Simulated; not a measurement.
Computed with an electronic-structure code, DFT PBE, scalar-relativistic, plane waves, PAW. All cells share a 420 eV cutoff and Γ-centred k meshes spaced about 0.3 Å⁻¹ or finer (0.25 for metals, 2π included). Collinear spin where magnetic atoms keep a moment.

All energies are static (0 K, no zero-point motion).

Two forms of TlCrF₄ were relaxed alike.

1. (ferromagnetic moments up to 2.3 μB) Space group P4/mmm (No. 123), tetragonal, a = 3.864 Å, c = 6.576 Å. Cr is surrounded by 6 F at 1.90–1.93 Å; Tl is surrounded by 8 F at 3.07 Å (long contacts); F on a site of symmetry 4mm has 1 Cr at 1.90 Å, 5 F at 2.71–2.78 Å and 4 Tl at 3.07 Å; F on a site of symmetry mmm has 2 Cr at 1.93 Å.

2. (ferromagnetic moments up to 2.3 μB) Space group Cmmm (No. 65), orthorhombic, a = 8.177 Å, b = 8.309 Å, c = 3.150 Å. Around Cr lie 2 F at 1.88 Å and 4 F at 2.00 Å; around Tl lie 4 F at 2.71 Å, 2 F at 2.92 Å and 2 Tl at 3.15 Å; around F on a site of symmetry 2mm lie 1 Cr at 1.88 Å and 2 Tl at 2.71 Å; F on a site of symmetry m2m has 2 Cr at 2.00 Å, 1 F at 2.46 Å, 4 F at 2.74 Å and 1 Tl at 2.92 Å.

Question: Which is lower in energy, and by how much?

Answer: Cell 1 is lower, by 55 meV/atom. Cell 1 has space group P4/mmm (No. 123), 16.4 Å³/atom and a gap of 0.44 eV on its mesh; cell 2 has space group Cmmm (No. 65), 17.8 Å³/atom and a gap of 1.10 eV. Counting F atoms around Cr and Tl (those within 1.25 times the shortest such distance or 1.15 times the sum of covalent radii; a plus sign parts nearer from farther groups; the shortest distance is added where it is long for a bond), cell 1 has Tl 8+8 from 3.1 Å, Cr 6 and cell 2 has Tl 6 from 2.7 Å, Cr 6. The denser one is the lower, and pressure would at first widen the difference. Both come from trial cells of a structure search.

Weakly bound directions are ill-defined at this level, which has no dispersion term (P4/mmm, Cmmm), and this can change margins and order among such cells. These runs have no spin–orbit coupling, which can matter for Tl. Kohn–Sham gaps at this level usually fall short of measured ones. The missing spin–orbit coupling can work the other way here. No Hubbard U is applied to the 3d shell of Cr. Another magnetic order may lie lower. With atoms moved at random, cell 2 came back. Cell 1 had no clear such test and can be a saddle point.

Time and hardware: of two of the runs behind this (PBE cell relaxation; inputs of 6 atoms), the shorter needed 77 s of wall time and the longer 92 s, on one thread of Intel Xeon 6975P-C (Granite Rapids). Launch command: `dft run input.yaml --threads 1 --pin off --max-ram 2560MiB --backend cpu --events-out ev --progress --plain --runs-dir out`. The hosts were shared, and the program was a development build.
